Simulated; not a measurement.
An ordered 4-atom cell of Ba2SeS on the rocksalt lattice (R-3m), relaxed with r2SCAN in a PAW code. It is trigonal, R-3m (No. 166); a = 4.620 Å, c = 22.648 Å in the conventional setting, 34.88 Å³ an atom. S is surrounded by 6 Ba at 3.23 Å; Se is surrounded by 6 Ba at 3.30 Å; Ba is surrounded by 3 S at 3.23 Å and 3 Se at 3.30 Å.

The axes x, y and z are those of this cell:
```yaml
crystal:
  lattice:
    - [2.30987, 1.33360, 7.54945]
    - [-2.30987, 1.33360, 7.54945]
    - [0.00000, -2.66721, 7.54945]
  atoms:
    - { symbol: S, position: [0.00000, 0.00000, 0.00000] }
    - { symbol: Se, position: [0.50000, 0.50000, 0.50000] }
    - { symbol: Ba, position: [0.25267, 0.25267, 0.25267] }
    - { symbol: Ba, position: [0.74733, 0.74733, 0.74733] }
```

Unstrained: PBE gives an indirect gap of 2.079 eV, from Γ to F; the least direct gap is 2.254 eV at F. The r2SCAN gap is indirect, 2.435 eV (Γ to F), below the direct gap of 2.611 eV at F. HSE06 gives an indirect gap of 2.928 eV, from Γ to F; the least direct gap is 3.135 eV at F. Meshes: PBE 6×6×6, r2SCAN 6×6×6, HSE06 4×4×4. Strains are changes of length per length. After each strain the atoms were relaxed again with r2SCAN within the symmetry that the strain leaves, so tilts or polar shifts that break it weren't tested; points keep the names that they have in the unstrained zone. These are computed values for a spin-unpolarised cell that may be hypothetical; none is a measurement.

Task: For epitaxial -1.3 % in the xy plane, how far does the free direction move, and what happens to the gap?

Result: The normal strain at zero normal stress is +1.18 %, 0.91 of the in-plane strain with the sign turned. PBE: the gap goes from 2.079 to 2.025 eV (-0.054 eV); with r2SCAN the top three valence levels at Γ, grouped 2+1 from the top over 47 meV, become 2+1 over 121 meV. r2SCAN: the gap goes from 2.435 to 2.379 eV (-0.056 eV).

The runs are scalar-relativistic, without spin-orbit coupling.

The splittings at Γ are without spin-orbit coupling, which regroups them where it is of like size or larger.

Wall time of the runs with 4 atoms in the input: PBE single point, 6.3 s on 4 threads; PBE band structure, 23 s on 2 threads; r2SCAN single point (2 runs), 13 to 39 s each on 2 to 4 threads; PBE relaxation, 68 s on 2 threads; r2SCAN relaxation, 1.7 min on 2 threads; HSE06 single point, 11 min on 2 threads. The processor wasn't recorded. Launch command of the longest: `dft run input.yaml --threads 2 --pin off --max-ram 2211MiB --backend cpu --events-out ev --progress --plain --runs-dir out`. The times give a sense of scale, and aren't a controlled comparison. The program was a development build.
